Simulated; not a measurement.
# NaBiBr2: from a trial structure to a relaxed crystal

Computed with DFT PBE, scalar-relativistic, plane waves, PAW. Cutoff 420 eV, Γ-centred k mesh, Gaussian smearing, no spin polarisation in the final step.

This is the end of a relaxation of cell and atoms.

```yaml
crystal:
  lattice:
    - [-4.07426, 4.07426, 3.75993]
    - [4.07426, -4.07426, 3.75993]
    - [4.07426, 4.07426, -3.75993]
  atoms:
    - { symbol: Na, position: [0.00000, 0.00000, 0.00000] }
    - { symbol: Na, position: [0.75000, 0.25000, 0.50000] }
    - { symbol: Bi, position: [0.50000, 0.50000, 0.00000] }
    - { symbol: Bi, position: [0.25000, 0.75000, 0.50000] }
    - { symbol: Br, position: [0.37500, 0.36530, 0.49030] }
    - { symbol: Br, position: [0.63470, 0.12500, 0.00970] }
    - { symbol: Br, position: [0.87500, 0.88470, 0.50970] }
    - { symbol: Br, position: [0.11530, 0.62500, 0.99030] }
```

Energies over the elements count from the elements' standard structures at the same level, with no empirical corrections.

Question: What space group does it have?

Answer: I-42d (No. 122). Conventional cell: a = 8.149 Å, c = 7.520 Å. Around Na lie 4 Br at 2.98 Å; Bi is coordinated by 4 Br at 3.08 Å; Br has 2 Na at 2.98 Å and 2 Bi at 3.08 Å.

Question: How far does it lie from the elements in energy?

Answer: -0.59 eV/atom.

Question: Is it a metal?

Answer: Yes, bands cross the Fermi level on the 8×8×8 mesh.

The final run used a 8×8×8 mesh on its 8-atom cell and 0.10 eV smearing. The k mesh leaves about 4 meV/atom of noise in metals. Spin–orbit coupling is left out. The cell came from a trial start, so NaBiBr2 may not exist in this structure.

Cost: 3 runs of about 10 core-minutes in all, on Arm Neoverse V1 (shared hosts).